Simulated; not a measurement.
What a trial cell of Tl2Zn relaxes into

Computed with DFT PBE, scalar-relativistic, plane waves, PAW. Cutoff 420 eV, Gaussian smearing, Γ-centred meshes. Cell and atoms relax first on a coarse mesh, the cell is then made exact in the group found at 0.06 to 0.08 Å, and last on a converged mesh; the steps can't lower the symmetry of their start. No spin polarisation.

A trial structure of Tl2Zn was built thus: species swapped into a database cell of CaBr2 (Pnnm, No. 58), with Zn on the Ca sites and Tl on the Br sites. The dimensions are guesses.

```yaml
crystal:
  lattice:
    - [6.31588, 0.00000, 0.00000]
    - [0.00000, 6.55367, 0.00000]
    - [0.00000, 0.00000, 4.14332]
  atoms:
    - { symbol: Zn, position: [0.00000, 0.00000, 0.00000] }
    - { symbol: Zn, position: [0.50000, 0.50000, 0.50000] }
    - { symbol: Tl, position: [0.27545, 0.32747, 0.00000] }
    - { symbol: Tl, position: [0.72455, 0.67253, 0.00000] }
    - { symbol: Tl, position: [0.77545, 0.17253, 0.50000] }
    - { symbol: Tl, position: [0.22455, 0.82747, 0.50000] }
```

Formation energies are uncorrected and refer to the elements' standard structures at the same level.

Question: What does it relax into?

Answer: The symmetry goes from Pnnm (No. 58) to I4/mmm (No. 139), and the primitive cell from 6 to 3 atoms. The volume per atom shrinks by 0.7 %, from 28.6 to 28.4 Å³. The shortest distance goes from 2.75 Å (Tl–Zn) to 3.02 Å (Tl–Zn). The end is written in a standard setting, so origin, axes and order of atoms can differ from the start's. Conventional cell: a = 4.954 Å, c = 6.937 Å. Zn is surrounded by 8 Tl at 3.02 Å; Tl has 4 Zn at 3.02 Å and 6 Tl at 3.47–3.50 Å.

```cif
data_structure
_symmetry_space_group_name_H-M 'I4/mmm'
_symmetry_Int_Tables_number 139
_cell_length_a 4.9540
_cell_length_b 4.9540
_cell_length_c 6.9370
_cell_angle_alpha 90.000
_cell_angle_beta 90.000
_cell_angle_gamma 90.000
_cell_volume 170.25
loop_
_atom_site_label
_atom_site_type_symbol
_atom_site_symmetry_multiplicity
_atom_site_Wyckoff_symbol
_atom_site_fract_x
_atom_site_fract_y
_atom_site_fract_z
_atom_site_occupancy
Zn1 Zn 2 a 0.00000 0.00000 0.00000 1
Tl1 Tl 4 d 0.50000 0.00000 0.25000 1
```

Question: Give its energy and gap.

Answer:

| Quantity | Value |
| --- | --- |
| Energy over the elements | +0.13 eV/atom |
| Gap on the 6×6×8 mesh of the 6-atom cell | 0 eV (a metal) |

A positive value: parting into the elements would lower its energy.

The last run used Gaussian smearing of 0.10 eV. The end has Immm (No. 71) at a tolerance of 0.01 Å; the cell shown is made exact in the group found at 0.05 Å. Spin–orbit coupling, which can matter for Tl, is left out. A later test with randomly moved atoms came back to the same energy, though modes that don't fit the test's cell weren't probed. Another cell of the same search, in P-1, lies 64 meV/atom lower, so this cell isn't the stable form at this level.

Time and hardware: 3 of the runs behind this (PBE cell relaxation; inputs of 6 to 12 atoms) took 36 s to 6.3 min of wall time each, on 1 to 4 threads of Intel Xeon 6975P-C (Granite Rapids). Launch command of the longest: `dft run input.yaml --threads 4 --pin off --max-ram 10240MiB --backend cpu --events-out ev --progress --plain --runs-dir out`. The hosts were shared with other jobs. The program was a development build.
